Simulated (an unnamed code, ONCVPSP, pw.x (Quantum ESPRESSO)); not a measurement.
From atom to crystal: ONCV potential for hafnium

Hf, optimised norm-conserving Vanderbilt (ONCV), made with ONCVPSP 4.0.1 (PBEsol, scalar-relativistic). Core [Kr] 4d10 4f14, reference 5s2 5p6 5d2.5 6s1.5. Waves: 5s+6s: rc 1.55 bohr, ncon 3, nbas 8, qcut 7.9 1/bohr, 2 projectors; 5p: rc 1.85 bohr, ncon 3, nbas 7, qcut 9.2 1/bohr, 2 projectors, debl 1.2 Ha; 5d: rc 2.60 bohr, ncon 4, nbas 9, qcut 7.2 1/bohr, 2 projectors, debl 1.1 Ha. Local part: polynomial inside 1.00 bohr (lpopt 2, dvloc0 4 Ha). Core correction: none.

In the p channel the program set the typed energies aside and used -1.282, 0.250 Ha.

Atomic tests: cutoffs needed: 24 Ha and 29 Ha (the cutoffs (Ha) at which the residual kinetic energy of the hardest occupied pseudo-wave falls to 1 and 0.1 mHa per electron); ghost test: no bound ghost flagged; GHOST(+) flagged for s at 278.7 eV; largest excitation error: -351 meV (all-electron minus pseudo) for 5s1 5p6 5d2 6s2, out of 4 test configurations.

Crystal test: diamond Hf in pw.x 7.5, no spin, 8³ k-points, Fermi–Dirac smearing 0.01 Ry, cutoffs 70/280 Ry. The reference is all-electron LAPW (unnamed code) with the same functional, mesh and smearing; V0 and B0 come from Birch–Murnaghan fits to the pressures at five volumes. Errors are pseudo minus all-electron; Δ is the rms difference of the E(V) curves that follow from these fits, minima aligned, over ±6 % about the mean V0. Mesh and smearing are coarse, so the numbers serve the comparison and aren't converged zero-temperature values; the lattice is a test structure that the element need not adopt.

All-electron: a0 = 6.385 Å (V0 = 32.54 Å³/atom), B0 = 29.5 GPa.

Q: How far does the potential miss the all-electron equation of state?

A: mean pressure error (GPa): -0.70; a0 (Å): 6.330; a0 error (%): -0.86; B0 error (%): -9.1; Δ (meV/atom): 5.2. This is a poor potential for the solid.

```csv
V (Å³/atom),P all-electron (GPa),P pseudo (GPa)
30.927,1.57,0.68
31.741,0.75,-0.03
32.555,-0.01,-0.70
33.369,-0.72,-1.32
34.183,-1.39,-1.92
```

Q: At the middle volume, how do free energy and pressure move when the wave cutoff is lowered (ecutrho kept at four times it)?

A:

```csv
cutoff (Ry),shift of F (meV/atom),shift of P (GPa)
32,+2715.3,-41.46
42,+536.4,-13.38
56,+29.6,-1.25
```

The run at the middle volume (29 k-points, 8 iterations) took about 24 s on one core of a shared host (Intel(R) Xeon(R) 6975P-C, 192 threads, 1512 GiB, load 89).
